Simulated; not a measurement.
**Calculated electrostatic potentials at the O nuclei for ZrO₂**

Cell: an entry of the Crystallography Open Database (COD), its atoms then relaxed with PBE in this cell.

Space group P2_1/c (No. 14); a = 5.1690, b = 5.2320, c = 5.3410 Å, β = 99.25°.

| site | Wyckoff | site symmetry | x | y | z |
| --- | --- | --- | --- | --- | --- |
| Zr | 4e | 1 | 0.2761 | 0.0427 | 0.2100 |
| O5 | 4e | 1 | 0.0686 | 0.3330 | 0.3442 |
| O9 | 4e | 1 | 0.4495 | 0.7576 | 0.4772 |

One atom of each set is listed.

All values are calculated (DFT, r2SCAN, plane waves and PAW (field gradients read without the response of the frozen cores, which leaves them typically 4 to 6 % off), scalar-relativistic, 500 eV cutoff, Γ-centred 5×5×5 k-points, Fermi–Dirac smearing 0.02 eV), not measured.

The potential at a nucleus is that of all electrons and the other nuclei. A higher potential binds the core electrons more strongly, so differences between sites of one element are the initial-state part of core-level shifts.

(1) Rank the O sites by the potential at the nucleus, lowest first, and give each against the lowest.
A. O9: 4 Zr at 2.16–2.28 Å
B. O5: 3 Zr at 2.05–2.17 Å

## Answers

(1) B (0.00 V), A (0.47 V).

Run time: the run behind this (12 atoms in its input) needed 25 s of wall time on one thread of Intel Xeon 6975P-C (Granite Rapids), with a peak memory of 0.84 GiB. The command was `dft run input.yaml --threads 1 --pin off --max-ram 3072MiB --backend cpu --events-out ev --progress --plain --runs-dir out`. The host was shared with other jobs. The program was a development build.
